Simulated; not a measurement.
Single point with PBE, no spin polarisation. Cutoff 420 eV, PAW datasets, 5×5×9 Γ-centred k mesh, fermi-dirac filling (width 0.1 eV).

Computed maps in the lattice plane spanned by a (left to right, 7.77 Å, 24 points from zero) and c (bottom to top, 3.86 Å, 12 points from zero), 90° apart, at height 0.000 along b. The fields are smooth PAW ones with compensation charges, not the true ones near nuclei.

Valence density. Digits on a logarithmic scale: 0 up to 0.03 e/Å³, each further digit a factor of 1.6, 9 from 1.3 e/Å³ up:
```
444444333333333599999644
554444444433333469997555
665544445665433345665556
997544468998533333444579
999654589999743333345699
999654589999843333345699
999654589999743333345699
997544468998533333444579
665544445665433345665556
554444444433333469997555
444444333333333599999644
444444333333333599999744
```

ELF. Ten even steps from '0' (0.04) to '9' (0.99):
```
443335664211110067467114
334455531000111026773023
112455311220012101110121
221244116775102310012212
962133047457402554343126
993132056017502565553139
962133047457402554343126
221244116775102310012212
112455311220012101110121
334455531000111026773023
443335664211110067467114
543234665322210175027203
```

Q: The cell is Sc₆CoTe₂. Which atoms lie within 0.2 Å of this plane, and where (fractions of a and c)?

A: Sc at (0.76, 0.00), Sc at (0.39, 0.50), Co at (0.00, 0.50). The whole cell:
```
Sc Co Te
1.0
     3.88347    6.72637    0.00000
    -3.88347    6.72637    0.00000
     0.00000    0.00000    3.86224
Sc Co Te
6 1 2
Direct
  0.24200 0.75800 0.00000
  0.75800 0.00000 0.00000
  0.00000 0.24200 0.00000
  0.60680 0.39320 0.50000
  0.39320 0.00000 0.50000
  0.00000 0.60680 0.50000
  0.00000 0.00000 0.50000
  0.33330 0.33340 0.00000
  0.66670 0.66660 0.00000
```

Origin: a known structure type with other elements, at an estimated volume, so it need not be a known compound. Caveats: no spin polarisation, so a magnetic state may lie lower.

The run behind this (9 atoms in its input) took 2.8 min (wall time) on one thread (processor not recorded). The program was a development build.
